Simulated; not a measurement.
Runs of the program on CuO. Symmetry: P6_3mc, No. 186, hexagonal system. The conventional cell has a = 3.288 Å, b = 3.288 Å, c = 5.385 Å, α = 90.00°, β = 90.00°, γ = 120.00°. Cu (site symmetry 3m) has 4 O at 2.01 to 2.02 Å as nearest neighbours. O (site symmetry 3m) is surrounded by 4 Cu at 2.01 to 2.02 Å. Measurements of this composition are mostly on another form, of space group No. 15.

```csv
task,level,cell,k mesh,share of exact exchange,target pressure (GPa),mesh quality,gap on the mesh (eV),pressure (GPa),largest force (eV/Å)
single point,HSE06 form with a typed share of exact exchange,as given,5 × 5 × 3,0.35,-,coarse,none,-13.9,0.13
relaxation of cell and atoms,PBE,relaxed to 10 GPa,9 × 9 × 5,-,10,not flagged,none,10.0,-
relaxation of cell and atoms,PBE,relaxed to 5 GPa,9 × 9 × 5,-,5,not flagged,none,5.0,-
single point,HSE06 form with a typed share of exact exchange,as given,5 × 5 × 3,0.15,-,coarse,none,(a),0.03
relaxation of cell and atoms,PBE,relaxed to 30 GPa,9 × 9 × 5,-,30,not flagged,none,30.0,-
```

Alike in all rows: potentials or basis built-in PAW; no spin polarisation; cutoff (eV) 420; smearing fermi-dirac 0.05 eV.

**Question.** Fill in the values left out.

**Answer.** (a) -11.3.

Caveats: some runs use coarse meshes; the run has no spin polarisation; the plane-wave basis is chosen anew once the cell has moved, so the energies of steps on either side of that aren't comparable (some runs); semilocal functionals often make such compounds metallic where correlation or magnetic order opens a gap, which also shifts bond lengths (some runs); the PAW data sets come from PBE, with cores solved anew for the run's functional, which leaves a small shift of forces and pressure (some runs); the thresholds are loose for stress (some runs).

A gap of «none» marks a metal or a gap under the smearing width.

Cost: 5 timed runs behind this (inputs of 4 atoms) took 20 to 34 s of wall time each (median 30 s), on 2 threads of Arm Neoverse V2 or Intel Xeon Platinum 8223CL (Skylake/Cascade Lake). Launch command: `dft run input.yaml --threads 2 --pin off --max-ram 5632MiB --backend cpu --events-out ev --progress --plain --runs-dir out`. The hosts were shared, and the program was a development build.
